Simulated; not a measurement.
# Na₃Sb: computed DOS

Space group Fm-3m (No. 225). a = 7.535 Å, b = 7.535 Å, c = 7.535 Å, α = 90.00°, β = 90.00°, γ = 90.00°
| atom | site | symmetry | x | y | z |
| --- | --- | --- | --- | --- | --- |
| Sb | 4a | m-3m | 0.0000 | 0.0000 | 0.0000 |
| Na | 4b | m-3m | 0.5000 | 0.0000 | 0.0000 |
| Na | 8c | -43m | 0.2500 | 0.7500 | 0.7500 |

The runs use the primitive cell with vectors (0.000, 3.768, 3.768), (3.768, 0.000, 3.768), (3.768, 3.768, 0.000) Å, to which the k mesh refers.

The structure comes from a relaxation in the same program, started in the D03 type, and has space group Fm-3m. Whether it is a known phase or the ground state wasn't checked.

Spin–orbit coupling is left out, though it moves levels of the heavy atoms by tenths of an eV or more.

The calculation used DFT, PBE, all-electron LAPW, scalar-relativistic.

The runs use a Γ-centred 8×8×8 k mesh, Fermi–Dirac smearing of 0.05 eV, basis error target 0.5 meV/atom, no spin polarisation.

States per eV and cell, averaged over 0.6 eV, from -8.1 to 3.1 eV, with energies (bin centres) from the valence-band top; empty bins are left out. The partial columns, the largest 3 alone, are projections on Löwdin-orthogonalised atomic shells (those that the program's projection atoms carry: the occupied ones and, for some elements, an empty d or f shell; other empty shells have no column), summed over atoms of an element. Weights on diffuse s and p shells depend on that basis and aren't pure angular character.

```csv
E (eV),total,Sb 5p,Na 3s,Sb 5s
-7.9,3.31,0.00,0.48,2.81
-7.3,0.03,0.00,0.00,0.02
-2.5,0.67,0.37,0.28,0.01
-1.9,2.42,1.43,0.86,0.09
-1.3,1.88,1.37,0.43,0.04
-0.7,3.42,2.98,0.29,0.02
-0.1,1.60,1.52,0.02,0.00
1.1,0.25,0.03,0.19,0.02
1.7,1.13,0.20,0.75,0.08
2.3,1.97,0.31,1.31,0.11
2.9,1.66,0.17,1.08,0.03
```

Task: Which of the resolved shells contributes most in the top eV of the valence band?

Result: Sb 5p, with 90 % of all states there; Na 3s follows with 6 %.

Run time: the run behind this (4 atoms in its input) took 24 s on one thread (processor not recorded). The program was a development build.
